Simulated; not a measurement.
**Structure optimisation: yttrium, diamond**

The calculation used DFT, r2SCAN, plane waves (500 eV) with PAW, scalar-relativistic. (PAW data from PBE, frozen cores regenerated.)

k-point mesh 8×8×8, Fermi-Dirac smearing 0.05 eV, starting moments 1.00 ×2 μB. Cell and atoms relax.

Starting structure:

```
Y
1.0
     0.00000    3.54541    3.54541
     3.54541    0.00000    3.54541
     3.54541    3.54541    0.00000
Y
2
Cartesian
  0.8864 0.8864 0.8864
  6.2045 6.2045 6.2045
```

The pressure at the start is -0.7 GPa. By how much does the volume change?

From 44.57 to 40.95 Å³ per atom, -8.1 %. The final cell has a = 6.893 Å.

How much energy does the relaxation gain?

9.2 meV per atom.

Path of the relaxation (the plane waves are chosen anew near the end, which can shift the energy a little):

```tsv
step	E − E(final) (meV/atom)	V (Å³/atom)	P (GPa)	max force (eV/Å)
0	9.17	44.566	-0.71	0.000
1	4.59	43.341	-0.49	0.000
2	-0.31	40.947	0.00	0.000
3	0.00	40.947	0.00	0.000
```

Which magnetic state does it end in?

non-magnetic.

A run of the r2SCAN relaxation behind this (2 atoms in its input) took 28 s of wall time on 2 threads of Intel Xeon Platinum 8375C (Ice Lake), with a peak memory of 0.75 GiB. The host was shared, so the time is rough. The program was a development build.
